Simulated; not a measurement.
Zincblende SnS, relaxed with r2SCAN. The symmetry is F-43m (No. 216, cubic); a = 6.480 Å in the conventional setting, 34.02 Å³ an atom. Around Sn lie 4 S at 2.81 Å; around S lie 4 Sn at 2.81 Å.

The axes x, y and z are those of this cell:
```
CELL_PARAMETERS angstrom
0.00000 3.24013 3.24013
3.24013 0.00000 3.24013
3.24013 3.24013 0.00000
ATOMIC_POSITIONS crystal
Sn 0.00000 0.00000 0.00000
S 0.25000 0.25000 0.25000
```

Unstrained: The HSE06 gap is indirect, 0.471 eV (W to X), below the direct gap of 1.135 eV at X. Meshes: HSE06 6×6×6. Strains are changes of length per length. After each strain the atoms were relaxed again with r2SCAN within the symmetry that the strain leaves, so tilts or polar shifts that break it weren't tested; points keep the names that they have in the unstrained zone. Values at 0 K without nuclear motion; spin polarisation is off, and the phase may be a hypothetical one.

(1) Estimate what isotropic +3.65 % on every length does to the gap.

Answers

(1) HSE06: the gap goes from 0.471 to 0.852 eV (+0.381 eV).

No spin-orbit coupling is included; it can move band edges with weight on the heavy atoms by tenths of an eV.

Time and hardware: of two timed runs behind this (HSE06 single point; inputs of 2 atoms), the shorter took 81 s of wall time and the longer 1.8 min, on 2 to 4 threads (processor not recorded). The program was a development build.
